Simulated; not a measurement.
**K₂TiCl₆, a known structure type with other elements, at an estimated volume**

```yaml
crystal:
  lattice:
    - [0.00000, 4.85632, 4.85632]
    - [4.85632, 0.00000, 4.85632]
    - [4.85632, 4.85632, 0.00000]
  atoms:
    - { symbol: Ti, position: [0.00000, 0.00000, 0.00000] }
    - { symbol: K, position: [0.25000, 0.25000, 0.25000] }
    - { symbol: K, position: [0.75000, 0.75000, 0.75000] }
    - { symbol: Cl, position: [0.76500, 0.23500, 0.23500] }
    - { symbol: Cl, position: [0.23500, 0.76500, 0.23500] }
    - { symbol: Cl, position: [0.23500, 0.76500, 0.76500] }
    - { symbol: Cl, position: [0.76500, 0.23500, 0.76500] }
    - { symbol: Cl, position: [0.23500, 0.23500, 0.76500] }
    - { symbol: Cl, position: [0.76500, 0.76500, 0.23500] }
```

Single point with r2SCAN, no spin polarisation. Cutoff 500 eV, PAW datasets, 5×5×5 Γ-centred k mesh, fermi-dirac filling (width 0.1 eV).

Question: Describe some of the short contacts.

Answer: Ti–Cl at 2.28 Å: least valence density 0.57 e/Å³ and ELF 0.26 there. K–Cl at 3.44 Å: least valence density 0.04 e/Å³ and ELF 0.02 there, a closed-shell (ionic or weak) contact. Both are smooth PAW fields, read partly inside the augmentation spheres.

Question: Is there a gap, and of what kind?

Answer: The gap is 2.58 eV, indirect (the least direct gap found is 2.61 eV).

Question: What does the stress say?

Answer: The pressure is 3.2 GPa (compression positive), so with the atoms held at these fractions the cell would first expand; the forces are large, so a full relaxation may end otherwise.

Question: Which element gives electrons and which takes them?

Answer: Bader charges in e: K +0.89, Ti +2.11, Cl -0.65. In the mean Ti gives up most and Cl takes most.

Origin: a known structure type with other elements, at an estimated volume, so it need not be a known compound.

The run behind this (9 atoms in its input) took 78 s (wall time) on one thread (processor not recorded). The program was a development build.
